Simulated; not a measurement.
**Bi started on a Ca site and an O vacancy, 4.13 Å apart on the ideal sites in rocksalt CaO, 63 atoms, charge +1**

All numbers come from an electronic-structure code (PAW, plane waves, no spin–orbit coupling) at the single k point (¼, ¼, ¼) without its symmetry partners. The atoms were relaxed with PBEsol in a fixed cell; other functionals are single points on those atoms unless said otherwise. The valence top and gap of the host come from its small cell on a dense mesh, with the band extrema sought between the mesh points, lined up by the mean potential, PBEsol gap 3.54 eV, r²SCAN gap 4.19 eV. The charge correction uses an assumed dielectric constant of 11.9.

Cell: a = 9.535 Å, b = 9.535 Å, c = 9.535 Å, α = 90.00°, β = 90.00°, γ = 90.00°.

Nearest atoms after relaxation, from the placed atom (for vacancies from the middle of the vacant sites): O at 2.39 Å, O at 2.39 Å, O at 2.39 Å, O at 2.41 Å, O at 2.41 Å, O at 2.41 Å, Ca at 3.40 Å, Ca at 3.40 Å.

Chemical potentials μ are those of reference phases of the elements at zero temperature by the same functional (the usual solids, diamond for C, grey Sn, and the molecules H2, N2, O2, F2, Cl2, Br2 and S8).

```csv
functional,E(defect) − E(host) − Σ nμ + q·E_VBM (eV),monopole (eV),alignment (eV),formation energy at E_F = VBM (eV),moment (μB),"wall time, shared host"
PBEsol,9.13,0.18,0.09,9.40,0 (no spin),7.6 s on NVIDIA GB300 (relaxation)
r²SCAN,9.92,0.18,0.10,10.20,0 (no spin),8.4 s on NVIDIA GB300
```

(1) How does the monopole term follow by hand for this cubic cell?

r²SCAN one-electron levels near the gap (the ten most localised at most), from the host's valence top, not corrected for the charge's images:

| level (eV) | spin | filling | atoms sharing it | element of the atom with most weight |
| --- | --- | --- | --- | --- |
| -0.21 | both | 2.00 | 22.3 | spread |
| -0.21 | both | 2.00 | 22.3 | spread |
| 0.53 | both | 2.00 | 9.1 | Bi |
| 3.39 | both | 2.00 | 8.3 | Ca |

All elements are taken at their own reference at once; growth conditions shift these energies, within the limits that competing phases set.

One k point and a cell of this size can leave errors of several tenths of an eV in such numbers.

## Answers

(1) q²·α·e²/(4πε₀)/(2εL) with the Madelung constant α = 2.837 and e²/4πε₀ = 14.40 eV·Å: 1 × 2.837 × 14.40 / (2 × 11.9 × 9.535) = 0.18 eV.
